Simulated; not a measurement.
Method: DFT PBE, scalar-relativistic, plane waves, PAW. Cutoff 420 eV, Γ-centred meshes of about 0.25 Å⁻¹ or finer for metals and 0.3 Å⁻¹ for insulators (2π included), Gaussian smearing. No spin polarisation.

Relaxed structures of TaGe3W2, with energies over the first row. Coordination counts Ge atoms around Ta and W (those within 1.25 times the shortest such distance or 1.15 times the sum of covalent radii; a slash parts the counts of unlike sites).

```
#    form                       sites  V (Å³/atom)  coordination  ΔE (meV/atom)
1    Cmmm      Ta 2b; Ge 2a, 4j; W 4e         19.0     Ta 6, W 6              0
2  P4/mmm      Ta 1a; Ge 2g, 1d; W 2h         16.6     Ta 2, W 5             25
3    Cmcm      Ta 4c; Ge 8g, 4c; W 8g         16.4     Ta 7, W 7             88
4  P4/mmm      Ta 1a; Ge 2h, 1d; W 2g         15.8     Ta 8, W 8            116
5    P4mm  Ta 1a; Ge 2c, 1b; W 1b, 1a         16.8   Ta 4, W 5/8            118
```

A further structure, relaxed alike:

```cif
data_structure
_symmetry_space_group_name_H-M 'P 1'
_symmetry_Int_Tables_number 1
_cell_length_a 5.4259
_cell_length_b 5.4259
_cell_length_c 7.6811
_cell_angle_alpha 90.000
_cell_angle_beta 90.000
_cell_angle_gamma 120.000
_cell_volume 195.84
loop_
_atom_site_label
_atom_site_type_symbol
_atom_site_fract_x
_atom_site_fract_y
_atom_site_fract_z
_atom_site_occupancy
Ta1 Ta 0.00000 0.00000 0.50000 1
Ta2 Ta 0.00000 0.00000 0.00000 1
Ge1 Ge 0.33970 0.00000 0.25000 1
Ge2 Ge 0.66030 0.00000 0.75000 1
Ge3 Ge 0.00000 0.33970 0.25000 1
Ge4 Ge 0.00000 0.66030 0.75000 1
Ge5 Ge 0.66030 0.66030 0.25000 1
Ge6 Ge 0.33970 0.33970 0.75000 1
W1 W 0.66667 0.33333 0.50000 1
W2 W 0.33333 0.66667 0.00000 1
W3 W 0.33333 0.66667 0.50000 1
W4 W 0.66667 0.33333 0.00000 1
```

Q: Where does it fall in the ranking, and at what energy?

A: It is the lowest, 31 meV/atom below row 1, with space group P6_3/mcm (No. 193) and 16.3 Å³/atom. Counting Ge atoms around Ta and W, this cell and row 1 both have Ta 6, W 6. Ta has 6 Ge at 2.66 Å and 6 W at 3.13 Å; Ge is surrounded by 4 W at 2.63 Å, 2 Ta at 2.66 Å and 6 Ge at 3.10–3.19 Å; W has 6 Ge at 2.63 Å, 3 Ta at 3.13 Å and 3 W at 3.13 Å.

Even the lowest cell shown lies +0.12 eV/atom against the elements' standard structures at this level. For metals, differences of a few meV/atom aren't resolved. Spin–orbit coupling, which can matter for Ta and W, is left out. With atoms moved at random, the further cell came back. Row 1, row 2, row 3, row 4 and row 5 had no clear such test and can be saddle points. Some types were kept out of the candidates beforehand, so the set may lack a known form.

Wall-clock times, where recorded: PBE cell relaxation (6 runs, 6 to 12 atoms), 49 s to 4.6 min each on one thread; PBE phonon run, 9 min on 3 threads. They ran on Intel Xeon 6975P-C (Granite Rapids). Launch command of the longest: `dft run input.yaml --threads 3 --pin off --max-ram 7680MiB --backend cpu --events-out ev --progress --plain --runs-dir out`. This isn't a like-for-like benchmark. The hosts were shared, so the times are rough. The program was a development build.
